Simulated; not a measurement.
## (001) slab of diamond Ge, 9.9 Å thick as cut, ended by Cl

PAW, plane waves, no spin–orbit coupling unless named; atoms relaxed with PBEsol, the curve by HSE06. The curve holds the local part of the PAW potentials, so its shape inside matter depends on the files.

```yaml
crystal:
  lattice:
    - [5.67559, 5.67559, 0.00000]
    - [-5.67559, 5.67559, 0.00000]
    - [0.00000, 0.00000, 25.43229]
  atoms:
    - { symbol: Ge, position: [0.99993, 0.09612, 0.31012] }
    - { symbol: Ge, position: [0.99999, 0.99322, 0.53157] }
    - { symbol: Ge, position: [0.50001, 0.40992, 0.31307] }
    - { symbol: Ge, position: [0.49997, 0.50554, 0.52390] }
    - { symbol: Ge, position: [0.24993, 0.01087, 0.35847] }
    - { symbol: Ge, position: [0.25001, 0.99484, 0.58839] }
    - { symbol: Ge, position: [0.75004, 0.48723, 0.36291] }
    - { symbol: Ge, position: [0.74996, 0.50628, 0.57831] }
    - { symbol: Ge, position: [0.00001, 0.40988, 0.31304] }
    - { symbol: Ge, position: [0.99997, 0.50558, 0.52390] }
    - { symbol: Ge, position: [0.49994, 0.09617, 0.31013] }
    - { symbol: Ge, position: [0.49998, 0.99326, 0.53155] }
    - { symbol: Ge, position: [0.24999, 0.48724, 0.36291] }
    - { symbol: Ge, position: [0.24998, 0.50628, 0.57831] }
    - { symbol: Ge, position: [0.74994, 0.01087, 0.35847] }
    - { symbol: Ge, position: [0.74996, 0.99484, 0.58839] }
    - { symbol: Ge, position: [0.24998, 0.75412, 0.41163] }
    - { symbol: Ge, position: [0.24998, 0.73811, 0.64155] }
    - { symbol: Ge, position: [0.75000, 0.24268, 0.42172] }
    - { symbol: Ge, position: [0.75005, 0.26171, 0.63712] }
    - { symbol: Ge, position: [0.99997, 0.24339, 0.47614] }
    - { symbol: Ge, position: [0.99999, 0.33920, 0.68698] }
    - { symbol: Ge, position: [0.49998, 0.75572, 0.46847] }
    - { symbol: Ge, position: [0.49996, 0.65275, 0.68990] }
    - { symbol: Ge, position: [0.24995, 0.24269, 0.42172] }
    - { symbol: Ge, position: [0.24995, 0.26172, 0.63711] }
    - { symbol: Ge, position: [0.74997, 0.75412, 0.41163] }
    - { symbol: Ge, position: [0.74993, 0.73812, 0.64155] }
    - { symbol: Ge, position: [0.99997, 0.75574, 0.46846] }
    - { symbol: Ge, position: [0.99996, 0.65294, 0.68988] }
    - { symbol: Ge, position: [0.49998, 0.24340, 0.47611] }
    - { symbol: Ge, position: [0.49999, 0.33900, 0.68694] }
    - { symbol: Cl, position: [0.00007, 0.01407, 0.22948] }
    - { symbol: Cl, position: [0.49986, 0.50878, 0.23425] }
    - { symbol: Cl, position: [0.99988, 0.50871, 0.23424] }
    - { symbol: Cl, position: [0.50008, 0.01421, 0.22949] }
    - { symbol: Cl, position: [0.99992, 0.24061, 0.76580] }
    - { symbol: Cl, position: [0.50001, 0.73465, 0.77054] }
    - { symbol: Cl, position: [0.99999, 0.73521, 0.77052] }
    - { symbol: Cl, position: [0.49990, 0.23993, 0.76573] }
```

Planar mean of the electrostatic potential energy along the normal, from the vacuum level:

(z (Å), v (eV)): (0.00, 0.00), (0.28, 0.00), (0.71, 0.00), (0.99, 0.00), (1.41, 0.00), (1.70, 0.00), (1.98, 0.00), (2.40, 0.00), (2.68, 0.00), (2.97, 0.00), (3.39, 0.00), (3.67, -0.01), (4.10, -0.05), (4.38, -0.13), (4.66, -0.36), (5.09, -1.69), (5.37, -4.16), (5.79, -7.09), (6.08, -7.09), (6.36, -5.56), (6.78, -3.33), (7.06, -4.36), (7.49, -8.02), (7.77, -9.75), (8.05, -10.38), (8.48, -10.56), (8.76, -10.57), (9.04, -10.72), (9.47, -10.15), (9.75, -9.51), (10.17, -9.54), (10.46, -10.14), (10.74, -10.14), (11.16, -9.37), (11.44, -9.45), (11.87, -10.25), (12.15, -10.25), (12.43, -9.67), (12.86, -9.45), (13.14, -9.98), (13.42, -10.36), (13.85, -9.68), (14.13, -9.33), (14.55, -9.88), (14.84, -10.24), (15.12, -9.87), (15.54, -9.34), (15.82, -9.78), (16.25, -10.71), (16.53, -10.61), (16.81, -10.61), (17.24, -10.39), (17.52, -10.20), (17.80, -9.01), (18.23, -5.55), (18.51, -3.58), (18.93, -4.51), (19.22, -6.48), (19.50, -7.30), (19.92, -5.44), (20.20, -2.81), (20.63, -0.59), (20.91, -0.21), (21.19, -0.08), (21.62, -0.02), (21.90, -0.01), (22.32, 0.00), (22.61, 0.00), (22.89, 0.00), (23.31, 0.00), (23.60, 0.00), (23.88, 0.00), (24.30, 0.00), (24.58, 0.00), (25.01, 0.00), (25.29, 0.00)

(1) How far below the vacuum level do the top filled and the lowest empty level lie, by each functional?

## Answers

(1) PBEsol: 6.05 and 5.39 eV (gap 0.66 eV, a 3×3×1 mesh); HSE06: 6.59 and 5.19 eV (gap 1.40 eV, a 2×2×1 mesh). Either level can be a surface state and not a band edge of the crystal.
